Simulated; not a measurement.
**What a trial cell of BaPbSe3 relaxes into**

All numbers below come from an electronic-structure code, DFT PBE, scalar-relativistic, plane waves, PAW. Cutoff 420 eV, Γ-centred k mesh, Gaussian smearing, no spin polarisation in the final step.

BaPbSe3 was placed on the rhombohedral perovskite structure type (R-3c, No. 167), with Ba in place of La, Pb in place of Al, Se in place of O, at a guessed volume.

```
CELL_PARAMETERS angstrom
3.46367 1.99975 5.64355
-3.46367 1.99975 5.64355
0.00000 -3.99951 5.64355
ATOMIC_POSITIONS crystal
Ba 0.75000 0.75000 0.75000
Ba 0.25000 0.25000 0.25000
Pb 0.50000 0.50000 0.50000
Pb 0.00000 0.00000 0.00000
Se 0.22500 0.27500 0.75000
Se 0.27500 0.75000 0.22500
Se 0.77500 0.72500 0.25000
Se 0.25000 0.77500 0.72500
Se 0.72500 0.25000 0.77500
Se 0.75000 0.22500 0.27500
```

Steps on the 3×3×3 mesh (10 atoms). 10 of 10 steps are shown, and the free energy counts from the last. Trial steps that were taken back and renewals of the plane-wave basis can be among the rows.

```csv
step,ΔF (meV/atom),V (Å³/atom),P (GPa),largest force component (eV/Å)
1,749.4,23.45,29.76,0.410
2,294.5,27.02,12.69,0.352
3,104.4,30.46,3.79,0.369
4,35.4,32.76,-0.22,0.298
5,14.4,33.58,-1.67,0.020
6,8.7,32.91,-1.00,0.039
7,5.1,31.89,0.03,0.011
8,0.4,31.89,0.35,0.010
9,0.0,32.10,0.06,0.008
10,0.0,32.10,0.06,0.008
```

A final relaxation ran on a 6×6×6 mesh. The relaxed crystal, R-3c (No. 167):

```cif
data_structure
_symmetry_space_group_name_H-M 'R-3c:H'
_symmetry_Int_Tables_number 167
_cell_length_a 8.0711
_cell_length_b 8.0711
_cell_length_c 17.1181
_cell_angle_alpha 90.000
_cell_angle_beta 90.000
_cell_angle_gamma 120.000
_cell_volume 965.72
loop_
_atom_site_label
_atom_site_type_symbol
_atom_site_symmetry_multiplicity
_atom_site_Wyckoff_symbol
_atom_site_fract_x
_atom_site_fract_y
_atom_site_fract_z
_atom_site_occupancy
Ba1 Ba 6 a 0.33333 0.66667 0.41667 1
Pb1 Pb 6 b 0.33333 0.66667 0.16667 1
Se1 Se 18 e 0.07257 0.33333 0.08333 1
```

| Property | Result |
| --- | --- |
| Volume per atom | 32.19 Å³ |
| Density | 6.00 g/cm³ |
| Energy over the elements | -0.80 eV/atom |
| Gap on the 6×6×6 mesh | 0.04 eV |

Formation energies are uncorrected and refer to the elements' standard structures at the same level.

The final run used a 6×6×6 mesh on its 10-atom cell and 0.10 eV smearing. The k mesh leaves about 4 meV/atom of noise in metals. Spin–orbit coupling is left out.

Symmetry constrained the relaxation, so the result can be a saddle point.

Closed-shell ions balance this formula, and semilocal functionals make gaps too small, so «metal» can mean here that the functional has closed a real gap.

Cost: 4 runs of about 8 core-minutes in all, on Arm Neoverse V2 (shared hosts).